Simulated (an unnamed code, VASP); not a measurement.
Two plane-wave programs on HgSe

Contents of INCAR:

```
  ALGO = Normal
  EDIFF = 1E-6
  ENCUT = 520
  GGA = PE
  ISIF = 2
  ISMEAR = -1
  LASPH = T
  LCHARG = T
  LELF = T
  LREAL = F
  LVHAR = T
  LWAVE = F
  NBANDS = 16
  NELM = 100
  PREC = Accurate
  SIGMA = 0.02
```

Contents of KPOINTS:

```
k-points
0
Gamma
  6 6 6
```

POSCAR

```
HgSe
1.0
    0.0000000000      2.8693166983      2.8693166983
    2.8693166983      0.0000000000      2.8693166983
    2.8693166983      2.8693166983      0.0000000000
Hg Se
1 1
Direct
    0.0000000000      0.0000000000      0.0000000000
    0.5000000000      0.5000000000      0.5000000000
```

Input for the unnamed code:

```yaml
crystal:
  lattice:
    - [0.0, 2.8693166983, 2.8693166983]
    - [2.8693166983, 0.0, 2.8693166983]
    - [2.8693166983, 2.8693166983, 0.0]
  atoms:
    - { symbol: Hg, position: [0.0, 0.0, 0.0] }
    - { symbol: Se, position: [0.5, 0.5, 0.5] }
kpoints:
  mp_grid: { grid: [6, 6, 6] }
hamiltonian:
  xc: pbe
scf:
  occupations: { method: fermi_dirac, width: 0.02 }
  n_extra_bands: 4
output:
  forces: true
  stress: true
  eigenvalues: true
```

The cell was built by a generator and needn't be a form met in nature.

Alike in both runs: task single point; functional PBE; k mesh 6 × 6 × 6; occupations fermi-dirac, width 0.02 eV; no spin polarisation.

|  | VASP | unnamed code |
| --- | --- | --- |
| version | VASP 6.6.1 | unnamed code |
| potentials or method | VASP PAW PBE potentials, release 64 (Hg, Se) | plane waves, PAW |
| plane-wave cutoff (eV) | 520 | 420 |
| valence electrons in the cell | 18 | 36 |

VASP gave:

```
pressure (GPa) : 1.8
```

Problem. What did the unnamed code give for the same quantities?

Solution. Pressure (GPa): 1.5.

The two sets of potentials don't hold the same shells in valence.

Spin-orbit coupling is left out, which matters for the levels of Hg.

Run times:

- unnamed code: 2.6 s of wall time on 4 threads (processor not recorded), started by `dft run input.yaml --threads 4 --pin off --max-ram 3686MiB --backend cpu --events-out ev --progress --plain --runs-dir out`.

Each run was timed once on a host shared with other jobs, which can slow it. A time includes anything else that the run computed. The unnamed code was a development build.
